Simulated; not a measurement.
Structure: a 10-atom cell of LaSc3O6 built on A-La2O3 (relaxed group Pm), at its r2SCAN minimum. The symmetry is Pm (No. 6, monoclinic); conventional cell a = 5.674 Å, b = 3.488 Å, c = 6.264 Å, β = 90.5°, 12.40 Å³ an atom. La is surrounded by 8 O at 2.32–2.85 Å; Sc is surrounded by 6 O at 1.99–2.51 Å; O is surrounded by 3 Sc at 2.12–2.21 Å and 2 La at 2.83–2.85 Å; O is surrounded by 2 Sc at 2.04–2.10 Å and 2 La at 2.32 Å; O is surrounded by 5 Sc at 2.27–2.51 Å and 1 La at 2.65 Å; Sc is surrounded by 7 O at 2.08–2.48 Å; Sc is surrounded by 7 O at 2.06–2.41 Å; O is surrounded by 4 Sc at 1.99–2.22 Å (further sites aren't listed).

```
La Sc O
1.0
     5.67434    0.00000   -0.02446
     0.00000    3.48801    0.00000
    -0.02555    0.00000    6.26425
La Sc O
1 3 6
Cartesian
  4.5095 0.0000 2.1244
  1.5755 1.7440 0.8525
  4.2249 1.7440 5.1526
  1.4136 0.0000 4.2511
  1.6618 0.0000 2.0581
  3.6182 1.7440 0.8880
  0.0933 0.0000 -0.1812
  2.0087 1.7440 5.1807
  3.5536 0.0000 4.2407
  -0.0767 1.7440 3.5245
```

The questions ask for values computed with an electronic-structure code on this geometry. These are computed values for a non-magnetic cell that may be hypothetical; none is a measurement.

Given (4×8×4 mesh): With PBE the valence top lies at Γ and the conduction bottom at D, 3.21 eV higher; the smallest vertical gap, at Γ, is 3.25 eV.

Task: Estimate the gap with PBE+SOC on 4×8×4.

Result: PBE+SOC gives an indirect gap of 3.21 eV, from Γ to D; the least direct gap is 3.25 eV at Γ. The gap differs by 0.00 eV from PBE's.

Task: How does the gap change from PBE to r2SCAN (4×8×4)?

Result: r2SCAN gives an indirect gap of 3.62 eV, from Γ to D; the least direct gap is 3.70 eV at Γ. The gap differs by +0.41 eV from PBE's.

Task: How strongly does the crystal screen a field with clamped ions (r2SCAN)?

Result: ε∞: a tensor with principal values 4.49, 4.72, 4.80. Born charges, averaged over directions: La +4.23, Sc +3.62 to +3.82, O -2.69 to -2.49 e.

Only the levels marked +SOC include spin-orbit coupling.

Set aside, since their points miss a band edge that the other levels read or their mesh is too coarse: HSE06, PBE0.

Run times: 6 timed runs behind this (inputs of 10 atoms) needed 21 s to 4.4 min of wall time each (median 2 min), on 4 threads of Arm Neoverse V1. Of these: PBE band structure, 21 s; r2SCAN single point, 36 s; PBE relaxation, 2.1 min; r2SCAN relaxation, 3 min. Launch command: `dft run input.yaml --threads 4 --pin off --max-ram 6451MiB --backend cpu --events-out ev --progress --plain --runs-dir out`. Each time covers all that its run computed. The hosts were shared, and the program was a development build.
